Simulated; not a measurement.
Computed with an electronic-structure code, DFT PBE, scalar-relativistic, plane waves, PAW. Settings: cutoff 420 eV, Γ-centred meshes spaced at most about 0.3 Å⁻¹, and about 0.25 Å⁻¹ or finer for metals (2π included), Gaussian smearing. No spin polarisation.

These are static total energies at zero pressure.

Compare these two cells of ZrIn2Te2, each relaxed at this level.

A.

```xyz
5
Lattice="3.8594 0.0000 0.0000 -1.9297 3.3424 0.0000 0.0000 0.0000 11.6548" Properties=species:S:1:pos:R:3 pbc="T T T"
Zr    0.0000    0.0000    0.0000
In    1.9297    1.1141    4.6171
In    0.0000    2.2283    7.0377
Te    1.9297    1.1141    9.7856
Te    0.0000    2.2283    1.8692
```

B.

```xyz
5
Lattice="1.9669 1.1356 11.2420 -1.9669 1.1356 11.2420 0.0000 -2.2711 11.2420" Properties=species:S:1:pos:R:3 pbc="T T T"
Zr    0.0000    0.0000   16.8629
In    0.0000    0.0000   12.4787
In    0.0000    0.0000   21.2471
Te    0.0000    0.0000   26.2644
Te    0.0000    0.0000    7.4614
```

Task: Which would you expect to be lower, and how large is the difference?

Result: B is lower, by 16 meV/atom. A has space group P-3m1 (No. 164), 30.1 Å³/atom and no gap on its mesh; B has space group R-3m (No. 166), 30.1 Å³/atom and no gap. Counting Te atoms around In and Zr (those within 1.25 times the shortest such distance or 1.15 times the sum of covalent radii, 1.27 where that leaves under three; the shortest distance is added where it exceeds 1.18 times the sum of covalent radii), A has Zr 6, In 3 from 3.5 Å and B has Zr 6, In 3 from 3.4 Å. In A, Zr has 6 Te at 2.91 Å; In has 3 In at 3.29 Å, 3 Te at 3.54 Å and 6 In at 3.86 Å; Te has 3 Zr at 2.91 Å and 3 In at 3.54 Å. In B, around Zr lie 6 Te at 2.92 Å; around In lie 3 In at 3.36 Å and 3 Te at 3.41 Å; Te has 3 Zr at 2.92 Å and 3 In at 3.41 Å. Both come from invented guesses. The lowest form computed isn't among them: it has space group R-3m (No. 166), 29.9 Å³/atom and lies 14 meV/atom below the best shown.

The k mesh leaves some 4 meV/atom of noise in the energy of each metallic cell. These runs have no spin–orbit coupling, which can matter for Te. Cells relaxed within their symmetry can be saddle points. Some candidate types were left out of the draw beforehand, so a known form may be missing.
